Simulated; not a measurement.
input.yaml

```yaml
crystal:
  lattice:
    - [4.7651481199, 0.0, 0.0]
    - [-2.38257406, 4.1267393246, 0.0]
    - [0.0, 0.0, 3.0595952404]
  atoms:
    - { symbol: Ga, position: [0.0, 0.0, 0.0] }
    - { symbol: Ga, position: [0.3333333333, 0.6666666667, 0.5] }
    - { symbol: Ga, position: [0.6666666667, 0.3333333333, 0.5] }
hamiltonian:
  xc: rpbe
  pseudopotentials:
    kind: paw
    paw:
      Ga: "pseudopotentials/Ga.paw"
basis:
  ecutwfc: 420
  fft_grid_basis: typed
kpoints:
  mp_grid: { grid: [9, 9, 12], shift: [0, 0, 0] }
magnetization:
  spin_polarized: false
scf:
  occupations: { method: fermi_dirac, width: 0.1 }
  lower_state_search: "off"
output:
  stress: true
```

Terminal output

```
Engine: dft, x86_64-unknown-linux-gnu
Pseudopotentials: kind: paw
Pseudopotential: Ga, paw, valence charge 13, recommended cutoff 420 eV (normal) 
Functional definition: RPBE
  parameter kappa = 0.804
  parameter beta = 0.06672455060314922
  exchange = rpbe_x(kappa = kappa, mu = beta*pi^2/3)
  correlation = pbe_c(beta = beta)
Crystal: 3 atoms, lattice volume = 60.165 Å³
Basis set: ecut = 420 eV, 1169 PW (Γ)
Bands: 24, of which v1, the nominal top of the filled ones, is band 20 counted from 1 (19 counted from 0)
Symmetry: 24 space group operations
Space group: P6/mmm (ITA 191), of the structure as read, at distance tolerance 3.9e-5 Å
k-points: 84 of 972
Non-local potential: Ga, projectors of the file, l = 0: 2, l = 1: 2, l = 2: 3, l = 3: 1
PAW form: soft (Blöchl's): semilocal exchange-correlation on the pseudo side does not see the compensation charge
PAW frozen core: Ga, regenerated for the run's functional, and the local potential with it (the file was generated under x = pbe(κ = 0.804, μ = 0.2195149727645171), c = pbe(β = 0.06672455060314922))
PAW one-centre angular grid: Ga, 590 points (default); XC on 64 Gauss nodes
Initial density: superposition of atomic densities (neutral atoms: chi_scale 0, normalization atom), corrected by the library's trained network
Initial wavefunctions: pseudopotential atomic-orbital guess
Functional: x = rpbe, c = pbe(β = 0.06672455060314922)
SCF iter   1: F=—  HF=-11365.692496 eV  |F-HF|=—  |Δ(HF+E_count)|=         —  Δρ=4.70e-3  dr2=4.38e-3  ethr=1.77e-3  ⟨swp⟩=5.2  Hψ=7759  notcnv=0
SCF iter   2: F=—  HF=-11365.690571 eV  |F-HF|=—  |Δ(HF+E_count)|=   1.92e-3  Δρ=1.88e-3  dr2=1.19e-3  ethr=1.12e-5  ⟨swp⟩=2.0  Hψ=4153  notcnv=0
SCF iter   3: F=—  HF=-11365.690517 eV  |F-HF|=—  |Δ(HF+E_count)|=   5.43e-5  Δρ=1.08e-3  dr2=2.63e-4  ethr=3.04e-6  ⟨swp⟩=2.7  Hψ=3639  notcnv=0
SCF iter   4: F=—  HF=-11365.690533 eV  |F-HF|=—  |Δ(HF+E_count)|=   1.57e-5  Δρ=1.50e-4  dr2=2.89e-5  ethr=6.74e-7  ⟨swp⟩=2.9  Hψ=3691  notcnv=0
SCF iter   5: F=—  HF=-11365.690525 eV  |F-HF|=—  |Δ(HF+E_count)|=   7.26e-6  Δρ=4.03e-5  dr2=5.09e-7  ethr=7.42e-8  ⟨swp⟩=2.0  Hψ=3447  notcnv=0
SCF iter   6: F=-11365.690526 eV  HF=-11365.690526 eV  |F-HF|=5.58e-8  |Δ(HF+E_count)|=   4.30e-7  Δρ=1.47e-5  dr2=3.81e-8  ethr=2.56e-10  ⟨swp⟩=4.1  Hψ=7361  notcnv=0
SCF 1 converged in 6 iterations: F = -11365.690526 eV  dr2 = 3.81e-8
SCF converged after 6 iterations
Free energy (F): -11365.690526 eV
Harris-Foulkes:  -11365.690526 eV  (|F-HF|=5.58e-8)
Internal energy: -11365.638148 eV  (E = F + TS)
E sigma→0 (E₀):  -11365.664337 eV
Entropy (-TS):   -0.052378 eV (-17.459 meV/atom)
Fermi energy:    9.036140 eV
--- Per-component energies (eV) ---
  E_band       = -129.484078
  E_kinetic    = 341.549283
  E_local      = -5492.255655  (includes V_loc(G=0)·N_el)
  E_nonlocal   = 1265.959436
  E_hartree    = 2570.518574
  E_xc         = -207.299774
  E_vxc        = -172.369769  (∫ρ·V_xc dr)
  E_paw        = -5972.949780  (= ΣΔE_a)
  E_vpaw       = -1213.406895  (= ΣTr[D̂ρ^β])
  E_aug_tail   = -0.000284  (compensation charges beyond the density's cutoff)
  E_ewald      = -3870.787738
  E_core_change = -0.372209  (= ΣΔE_core)
  E_smearing   = -0.052378  (= −TS)
  E_closure    = -0.000000  (closes the sum)
  Σ components = -11365.690526   (vs F -11365.690526, Δ=0.00e0)
--- Stress (GPa, compression-positive) ---
        0.318035      -0.000000       0.000000
       -0.000000       0.318035       0.000000
        0.000000       0.000000      -0.186835
  P = ⅓ Tr σ = 0.1497 GPa (1.497 kbar)
```

The RPBE equation of state behind this (3 atoms in its input) needed 2.1 s of wall time on 2 threads of Intel Xeon Platinum 8375C (Ice Lake). The host was shared, and the program was a development build.
